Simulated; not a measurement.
All numbers below come from an electronic-structure code, DFT PBE, scalar-relativistic, plane waves, PAW. All cells share a 420 eV cutoff and Γ-centred k meshes spaced at most about 0.3 Å⁻¹ (about 0.25 or finer for metals, 2π included). Cells run with spin keep no moment; the others have no spin polarisation.

Temperature and zero-point effects are left out.

Two forms of NbAg3Te3 were relaxed alike.

A.

```xyz
7
Lattice="3.3537 0.0000 0.0000 0.0000 5.4067 0.0000 0.0000 0.0000 10.4973" Properties=species:S:1:pos:R:3 pbc="T T T"
Nb    1.6769    0.0000    0.0000
Ag    0.0000    2.7034    7.5927
Ag    0.0000    2.7034    2.9046
Ag    0.0000    2.7034    0.0000
Te    1.6769    2.7034    5.2487
Te    0.0000    0.0000    2.2043
Te    0.0000    0.0000    8.2930
```

B.

```xyz
7
Lattice="3.8901 0.0000 0.0000 0.0000 3.8901 0.0000 0.0000 0.0000 12.4148" Properties=species:S:1:pos:R:3 pbc="T T T"
Nb    0.0000    0.0000    6.2074
Ag    0.0000    0.0000    0.0000
Ag    1.9450    1.9450    4.8237
Ag    1.9450    1.9450    7.5911
Te    1.9450    1.9450    0.0000
Te    0.0000    0.0000    3.5316
Te    0.0000    0.0000    8.8831
```

Question: Which is lower in energy, and by how much?

Answer: A is lower, by 39 meV/atom. A has space group Pmmm (No. 47), 27.2 Å³/atom and no gap on its mesh; B has space group P4/mmm (No. 123), 26.8 Å³/atom and no gap. Counting Te atoms around Ag and Nb (those within 1.25 times the shortest such distance or 1.15 times the sum of covalent radii; the shortest distance is added where it is long for a bond; a slash parts the counts of unlike sites), A has Nb 4, Ag 4/4 from 3.5 Å and B has Nb 2, Ag 4. Even the lower one lies +0.13 eV/atom against the reference forms of the elements (uncorrected), so neither is stable at this level. In A, around Nb lie 4 Te at 2.77 Å, 4 Ag at 3.18 Å and 2 Nb at 3.35 Å; Ag on a site of symmetry mm2 has 4 Te at 2.79–2.88 Å, 1 Ag at 2.90 Å and 2 Ag at 3.35 Å; Te on a site of symmetry mmm has 4 Ag at 2.88 Å and 2 Te at 3.35 Å; 2 more sites not described. In B, Nb has 2 Te at 2.68 Å and 8 Ag at 3.08 Å; Ag on a site of symmetry 4/mmm is surrounded by 4 Te at 2.75 Å; Te on a site of symmetry 4/mmm is surrounded by 4 Ag at 2.75 Å; 2 more sites not described. Both come from invented guesses. The lowest form computed isn't among them: it has space group R3m (No. 160), 25.3 Å³/atom and lies 61 meV/atom below the best shown.

These runs have no spin–orbit coupling, which can matter for Te. Cells relaxed within their symmetry can be saddle points. Some types were kept out of the candidates beforehand, so the set may lack a known form.
